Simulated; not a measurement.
This SrHg structure is the end of a relaxation. The cell was found from a structure generator's guess, not taken from experiment.

Computed with an electronic-structure code, DFT PBE, scalar-relativistic, plane waves, PAW. Cutoff 420 eV, Γ-centred mesh, Gaussian smearing, no spin polarisation.

This is a two-dimensional sheet: the third axis spans vacuum and isn't periodic.

```yaml
crystal:
  periodic: [true, true, false]
  lattice:
    - [4.39591, 0.00000, 0.00000]
    - [0.00000, 5.02225, 0.00000]
    - [0.00000, 0.00000, 23.80000]
  atoms:
    - { symbol: Sr, position: [0.00000, 0.50000, 0.29412] }
    - { symbol: Hg, position: [0.50000, 0.00000, 0.29412] }
```

Energies over the elements count from the elements' standard structures at the same level, with no fitted energy shifts. The references include crystalline Hg.

Task: What layer group does it have?

Result: pmmm (No. 37). In-plane cell: a = 4.396 Å, b = 5.022 Å, γ = 90.0°, thickness 0.00 Å between the outermost nuclei. Sr at height 0.00 Å has 4 Hg at 3.34 Å; Hg at height 0.00 Å has 4 Sr at 3.34 Å.

Task: What is its formation energy per atom?

Result: +0.13 eV/atom. It can't be a ground state, since the elements alone are lower.

Task: Is it a metal?

Result: Yes, bands cross the Fermi level on the 14×10×1 mesh.

The last run used a 14×10×1 mesh for its 2-atom cell and Gaussian smearing of 0.10 eV. These runs have no spin–orbit coupling, which can matter for Hg. The cell is a metal run without spin; a magnetic state may lie lower. Symmetry constrained the relaxation, so the result can be a saddle point.

Wall-clock times with 2 atoms in the input, where recorded: PBE single point, 7 s; PBE cell relaxation (2 runs), 25 s to 6.4 min each. They ran on one thread of Arm Neoverse V2. Launch command: `dft run input.yaml --threads 1 --pin off --max-ram 2048MiB --backend cpu --events-out ev --progress --plain --runs-dir out`. Each time covers all that its run computed. The hosts were shared with other jobs. The program was a development build.
